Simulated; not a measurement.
Relaxed sheet of LuSi$_{2}$:

```
Lu Si
1.0
     3.72017    0.00000    0.00000
    -1.86008    3.22176    0.00000
     0.00000    0.00000   30.00000
Lu Si
1 2
Direct
  0.00000 0.00000 0.57287
  0.33333 0.66667 0.51203
  0.66667 0.33333 0.48177
```

These are results of DFT PBE+D3(BJ), scalar-relativistic, plane waves, PAW, not measurements. Cutoff 420 eV; k points 15×15×1 on the computed 3-atom cell (Γ-centred); Gaussian smearing, width 0.10 eV; no spin polarisation. The sheet is isolated along c (Coulomb cut-off).

Atoms relax at each strain; gaps are the least on the k mesh and, where one was run, the band path; stress is positive in compression; a small gap beside an unstrained semimetal counts as not resolved, since a crossing can lie between the k points. Unstrained, the gap is none (metal or semimetal) and the thickness 2.733 Å.

(1) How does it respond to biaxial strain?

Spin-orbit coupling is left out, which matters for the bands of heavy elements. The sheet is a generated trial structure of the MX2ene type, which may not exist.

Answers

(1) 
```
strain (%)  ΔE (meV/cell)  σxx (N/m)  σyy (N/m)                        gap  thickness (Å)
        -4          124.4       4.45       4.45  none (metal or semimetal)          2.866
        -2           30.0       2.06       2.06  none (metal or semimetal)          2.801
        +2           25.7      -1.70      -1.70  none (metal or semimetal)          2.656
        +4          100.4      -3.13      -3.13  none (metal or semimetal)          2.579
        +7          283.6      -4.41      -4.41  none (metal or semimetal)          2.408
```

The stresses at ±2 % give slopes of 94 (xx) and 94 N/m (yy), which are C11 + C12 and C22 + C12 of the sheet. The energy agrees: (ΔE₊ + ΔE₋)/(ε²·A) with A = 11.99 Å² is 186 N/m, against their sum of 188 N/m. Compression by 2 % costs more than stretching (30 against 26 meV), the usual anharmonicity of bonds.

Wall-clock times with 3 atoms in the input, where recorded: PBE+D3(BJ) relaxation (5 runs), 54 to 70 s each; PBE+D3(BJ) cell relaxation, 66 s. They ran on 2 threads of Arm Neoverse V2. Launch command: `dft run input.yaml --threads 2 --pin off --max-ram 5632MiB --backend cpu --events-out ev --progress --plain --runs-dir out`. This isn't a like-for-like benchmark. The hosts were shared, so the times are rough. The program was a development build.
